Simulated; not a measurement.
Level of theory: DFT PBE, scalar-relativistic, plane waves, PAW. Settings: cutoff 420 eV, Γ-centred meshes spaced at most about 0.3 Å⁻¹, and about 0.25 Å⁻¹ or finer for metals (2π included), Gaussian smearing. No spin polarisation.

All energies are static (0 K, no zero-point motion).

Two forms of BP4 were relaxed alike.

1.

Space group P4/mmm (No. 123). a = 4.161 Å, b = 4.161 Å, c = 5.176 Å, α = 90.00°, β = 90.00°, γ = 90.00°
```
atom  site  symmetry       x       y       z
   B    1c     4/mmm  0.5000  0.5000  0.0000
   P    2f      mmm.  0.5000  0.0000  0.0000
   P    2g       4mm  0.0000  0.0000  0.2344
```

2.

Space group P-6m2 (No. 187). a = 3.172 Å, b = 3.172 Å, c = 11.032 Å, α = 90.00°, β = 90.00°, γ = 120.00°
```csv
atom,site,symmetry,x,y,z
B,1f,-6m2,0.6667,0.3333,0.5000
P,2h,3m.,0.3333,0.6667,0.1413
P,1b,-6m2,0.0000,0.0000,0.5000
P,1e,-6m2,0.6667,0.3333,0.0000
```

Task: Which is lower in energy, and by how much?

Result: Cell 2 is lower, by 183 meV/atom. Cell 1 has space group P4/mmm (No. 123), 17.9 Å³/atom and no gap on its mesh; cell 2 has space group P-6m2 (No. 187), 19.2 Å³/atom and no gap. Counting P atoms around B (those within 1.25 times the shortest such distance or 1.15 times the sum of covalent radii, 1.27 where that leaves under three), cell 1 has B 4 and cell 2 has B 3. Cell 1 and cell 2 both hold P–P nets. Even the lower one lies +0.41 eV/atom against the reference forms of the elements (uncorrected), so neither is stable at this level. Both come from invented guesses.

Weakly bound directions are ill-defined at this level, which has no dispersion term (P4/mmm, P-6m2), and this can change margins and order among such cells. In P4/mmm, P-6m2 an odd number of electrons in the primitive cell allows no gap without spin; a larger cell or a magnetic state could open one. Cells relaxed within their symmetry can be saddle points.
